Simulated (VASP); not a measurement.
Input of a VASP 6.6.1 run:

Contents of INCAR:

```
PREC     = Accurate       # precision mode
ENCUT    = 600            # plane-wave cutoff, eV
EDIFF    = 1E-6           # SCF threshold, eV
ISMEAR   = 0              # smearing method
SIGMA    = 0.1            # smearing width, eV
LREAL    = False          # projectors in reciprocal space
LASPH    = True           # aspherical terms in the spheres
NELM     = 100            # most SCF steps
ALGO     = Fast           # electronic algorithm
ISIF     = 3              # what is computed and relaxed
LWAVE    = False          # write WAVECAR
LCHARG   = False          # write CHGCAR
GGA      = PE             # functional
IBRION   = 2              # ionic algorithm
NSW      = 90             # ionic steps
EDIFFG   = -0.04          # ionic threshold
```

The input KPOINTS:

```
regular mesh
0
Gamma
  6 6 6
```

File POSCAR:

```
BeH2
1.0
   -2.3876557600      2.3876557600      2.3876557600
    2.3876557600     -2.3876557600      2.3876557600
    2.3876557600      2.3876557600     -2.3876557600
Be H
3 6
Direct
    0.5000000000      0.0000000000      0.5000000000
    0.5000000000      0.5000000000      0.0000000000
    0.0000000000      0.5000000000      0.5000000000
    0.5000000000      0.7500000000      0.2500000000
    0.5000000000      0.2500000000      0.7500000000
    0.2500000000      0.7500000000      0.5000000000
    0.7500000000      0.2500000000      0.5000000000
    0.2500000000      0.5000000000      0.7500000000
    0.7500000000      0.5000000000      0.2500000000
```

Potentials or basis: VASP PAW PBE potentials, release 64 (Be, H).

Command:

```sh
$ cat potpaw_PBE.64/Be/POTCAR potpaw_PBE.64/H/POTCAR > POTCAR
$ mpirun -np 1 vasp_std > vasp.out
```

**Question.** Predict the space group after relaxing (to 0.05 Å).

**Answer.** Im-3m (No. 229).

**Question.** Predict the band gap on the k mesh.

**Answer.** None (metal or under the smearing width).

**Question.** Estimate the relaxed cell.

**Answer.** a = 5.167 Å, b = 5.167 Å, c = 5.167 Å, α = 109.47°, β = 109.47°, γ = 109.47°.

The path:
| step | energy change (eV) | largest force (eV/Å) | pressure (GPa) | volume (Å³) |
| --- | --- | --- | --- | --- |
| 1 | 0.0000 | 0.0000 | 58.51 | 54.45 |
| 2 | -4.2659 | 0.0000 | 20.00 | 73.78 |
| 3 | -5.6464 | 0.0000 | 4.67 | 93.75 |
| 4 | -5.8052 | 0.0000 | 0.95 | 103.16 |
| 5 | -5.8127 | 0.0000 | -0.15 | 106.18 |

Caveat: the volume moved by over 15 % at a fixed basis, so the end points are rough.

The PBE cell relaxation behind this (9 atoms in its input) took 40 s (wall time) on one MPI rank of AMD EPYC 9R45 (Zen 5). The host was shared with other jobs.
